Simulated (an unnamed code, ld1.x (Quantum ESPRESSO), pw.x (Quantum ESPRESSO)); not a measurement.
**From atom to crystal: ultrasoft potential for B**

B, ultrasoft, made with ld1.x (Quantum ESPRESSO) 7.5 (PBEsol, scalar-relativistic). Core [He], reference 2s2 2p0 (charge +1). Waves: 2s (bound): rcut 1.00, rcutus 1.35 bohr; 2s channel at 0.2 Ry: rcut 1.00, rcutus 1.35 bohr; 2p (bound, empty): rcut 3.25, rcutus 3.55 bohr; 2p channel at 3.55 Ry: rcut 3.25, rcutus 3.55 bohr; 3d channel at 0.05 Ry: rcut 2.35, rcutus 3.00 bohr; 3d channel at 2.05 Ry: rcut 2.35, rcutus 3.00 bohr. Local part: all-electron potential smoothed inside 1.80 bohr (lloc = -2). Core correction: none. Augmentation charge: PSQ, inside the norm-conserving radii.

Atomic tests: cutoffs needed: 15 Ry and 21 Ry (the cutoffs (Ry, on a coarse ladder) from which the occupation-weighted sum of valence levels, in a spherical-Bessel basis at the reference potential, stays within 10 and 1 mRy of its value at 400 Ry); ghost test: no extra level below or beside the all-electron valence levels (s, p, d, f tested) (spherical-Bessel basis up to 400 Ry, 20 bohr box); largest excitation error: -358 meV (all-electron minus pseudo) for 2s0 2p3, out of 7 test configurations.

Crystal test: diamond B in pw.x 7.5, no spin, 11³ k-points, Fermi–Dirac smearing 0.01 Ry, cutoffs 40/400 Ry. The lattice is a test structure that the element need not adopt, and mesh and smearing are coarse.

pw.x input:

```
&control
  calculation='scf', prefix='x', pseudo_dir='./', outdir='./tmp', tstress=.true., disk_io='none'
/
&system
  ibrav=0, nat=2, ntyp=1, ecutwfc=40, ecutrho=400, nbnd=10,
  occupations='smearing', smearing='fd', degauss=0.01
/
&electrons
  conv_thr=1e-09, mixing_beta=0.4, electron_maxstep=70
/
ATOMIC_SPECIES
B 1.0 B.UPF
CELL_PARAMETERS angstrom
  0.00000000 2.01620173 2.01620173
  2.01620173 0.00000000 2.01620173
  2.01620173 2.01620173 0.00000000
ATOMIC_POSITIONS crystal
B 0.0000 0.0000 0.0000
B 0.2500 0.2500 0.2500
K_POINTS automatic
11 11 11 0 0 0
```

```bash
pw.x < B.scf.in > B.scf.out
```

How does the run end?

Failed (cdiaghg: S matrix not positive definite). The largest radius (3.55 bohr) exceeds half the bond length (1.65 bohr), so the spheres overlap, which is one possible source of error among others. The log shows:

```
Message from routine setup:
     using ibrav=0 with symmetry is DISCOURAGED, use correct ibrav instead
     lattice parameter (alat)  =       5.3883  a.u.
     unit-cell volume          =     110.6187 (a.u.)^3
     number of electrons       =         6.00
     number of Kohn-Sham states=           10
     kinetic-energy cutoff     =      40.0000  Ry
     charge density cutoff     =     400.0000  Ry
     scf convergence threshold =      1.0E-09
     Exchange-correlation= PBESOL
     number of k points=    56  Fermi-Dirac smearing, width (Ry)=  0.0100
     iteration #  1     ecut=    40.00 Ry     beta= 0.40
     Error in routine cdiaghg (36):
     S matrix not positive definite
```
